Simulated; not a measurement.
The calculation used DFT PBE, scalar-relativistic, plane waves, PAW. Each cell gets a short relaxation within its symmetry: 420 eV, a coarse mesh through Γ, smearing of 0.2 eV, at most 16 steps to 0.08 eV/Å and 0.8 GPa. No spin polarisation. Energies are free energies per atom, good to about 0.1 eV/atom between metallic cells, end volumes are rough, and groups of ends are read at 0.1 Å.

Two trial cells of Ti2Ga3, not yet relaxed:

A.

```xyz
5
Lattice="4.3879 0.0000 0.0000 0.0000 4.3879 0.0000 0.0000 0.0000 4.3879" Properties=species:S:1:pos:R:3 pbc="T T T"
Ti    2.1940    2.1940    2.1940
Ti    0.0000    0.0000    0.0000
Ga    2.1940    0.0000    0.0000
Ga    0.0000    2.1940    0.0000
Ga    0.0000    0.0000    2.1940
```

B.

```xyz
5
Lattice="-1.4150 1.4150 10.0000 1.4150 -1.4150 10.0000 1.4150 1.4150 -10.0000" Properties=species:S:1:pos:R:3 pbc="T T T"
Ti    0.0000    0.0000    8.0000
Ti    0.0000    0.0000   12.0000
Ga    0.0000    0.0000    0.0000
Ga    0.0000    0.0000   16.0000
Ga    0.0000    0.0000    4.0000
```

Problem. Does the order of the two change on relaxation?

Solution. As given, B is lower by 1.18 eV/atom. Relaxed, B is lower by 0.90 eV/atom, so the order holds. A goes from Pm-3m at 16.9 Å³/atom to Pm-3m at 21.5 Å³/atom and gains 0.29 eV/atom. B goes from I4/mmm at 16.0 Å³/atom to I4/mmm at 16.2 Å³/atom and gains 0.01 eV/atom. The closest pair in A goes from Ti–Ga at 2.19 Å to Ti–Ga at 2.38 Å. The closest pair in B goes from Ti–Ga, Ga–Ga and Ti–Ti at 2.83 Å to Ti–Ga at 2.79 Å. At the end: counting all near atoms (those within 1.25 times the shortest distance at each site; a plus sign parts nearer from farther groups; a slash parts the counts of unlike sites), A has Ti 6/12+8, Ga 2 and B has Ti 12, Ga 12.

Cost: of two of the runs behind this (PBE cell relaxation; inputs of 5 atoms), the shorter needed 17 s of wall time and the longer 55 s, on one thread of Intel Xeon at 2.7 GHz. Launch command: `dft run input.yaml --threads 1 --pin off --max-ram 2560MiB --backend cpu --events-out ev --progress --plain --runs-dir out`. The hosts were shared, so the times are rough. The program was a development build.
